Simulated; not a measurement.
# Formation energy of HfSi₂ in the ZrSi2-type structure

Level of theory: DFT, r²SCAN, scalar-relativistic, no spin polarisation; plane waves to 500 eV with PAW datasets, 8×8×8 k-mesh, Gaussian smearing of 0.05 eV. The datasets are the program's generated set soft_2.

The start was a prototype's sites filled with these elements; the Crystallography Open Database holds the compound in this structure.

The structure is orthorhombic, space group Cmcm (No. 63). The conventional cell has a = 3.645 Å, b = 14.623 Å, c = 3.647 Å, α = 90.00°, β = 90.00°, γ = 90.00°. Hf (site symmetry m2m) is surrounded by 10 Si at 2.69 to 2.95 Å. Si (site symmetry m2m) has 2 Si at 2.39 Å and 4 Hf at 2.69 Å as nearest neighbours. Around Si (site symmetry m2m) lie 4 Si at 2.58 Å and 4 Hf at 2.79 Å. (Neighbours are counted to 15 % beyond the shortest distance.)

The elements were computed in their standard states with the same datasets, cutoff and functional. Absolute energies hang on the potentials; compare differences alone.

Energy of the relaxed cell (6 atoms, smearing extrapolated to zero): -34025.759 eV. Elements, in eV/atom: Hf -15733.062, Si -639.067.

Question: What is the formation energy?

Answer: [-34025.759 − (2 × -15733.062 + 4 × -639.067)] / 6 = -0.56 eV/atom, or -54 kJ per mole of atoms.

The value is for 0 K, without zero-point energy. A negative value shows stability against the elements alone, not against other compounds or structures.

No spin–orbit coupling, a notable omission for heavy elements.

The r2SCAN single point behind this (6 atoms in its input) took 66 s of wall time on 4 threads of Arm Neoverse V2, with a peak memory of 1.4 GiB. Launch command: `dft run input.yaml --threads 4 --pin off --max-ram 7168MiB --backend cpu --events-out ev --progress --plain --runs-dir out`. The host was shared, and the program was a development build.
